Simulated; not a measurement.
MgTe, DFT, PBEsol, all-electron LAPW, scalar-relativistic, run on 1 thread of Arm Neoverse V1 on a shared host.

The cell was built from the CsCl type and relaxed in the same program, and has space group Pm-3m; it needn't be a known or the stable phase.

Command: `dft run input.yaml --threads 1 --pin off --max-ram 2048MiB --backend cpu --events-out ev --progress --plain --runs-dir out`

```yaml
crystal:
  lattice:
    - [3.7126325141, 0.0, 0.0]
    - [0.0, 3.7126325141, 0.0]
    - [0.0, 0.0, 3.7126325141]
  atoms:
    - { symbol: Mg, position: [0.0, 0.0, 0.0] }
    - { symbol: Te, position: [0.5, 0.5, 0.5] }
kpoints:
  mp_grid: { grid: [11, 11, 11] }
  band_path:
    path:
      - [0.0, 0.0, 0.0]
      - [0.0, 0.5, 0.0]
      - [0.5, 0.5, 0.0]
      - [0.0, 0.0, 0.0]
      - [0.5, 0.5, 0.5]
      - [0.0, 0.5, 0.0]
      - [0.5, 0.5, 0.5]
      - [0.5, 0.5, 0.0]
    npoints: 5
scf:
  occupations: { method: fermi_dirac, width: 0.05 }
hamiltonian:
  xc: pbesol
  pseudopotentials: { kind: all_electron, lapw: { basis_error: 0.0005 } }
output:
  forces: true
  stress: true
  eigenvalues: true
```

Q: How large is the problem that the program sets up?

A: 56 irreducible k-points, 203 plane waves at Γ, 21 bands.

Q: Estimate the wall time and the peak memory.

A: 11 s of wall time for 9 SCF iterations, with a peak of 0.3 GiB. Times on shared machines scatter by tens of per cent.

Q: And the same cell and mesh by frozen-core PAW, asked for forces, stress, eigenvalues, efg and the same band path, on the same hardware?

A: 5.9 s, peak memory 0.38 GiB.
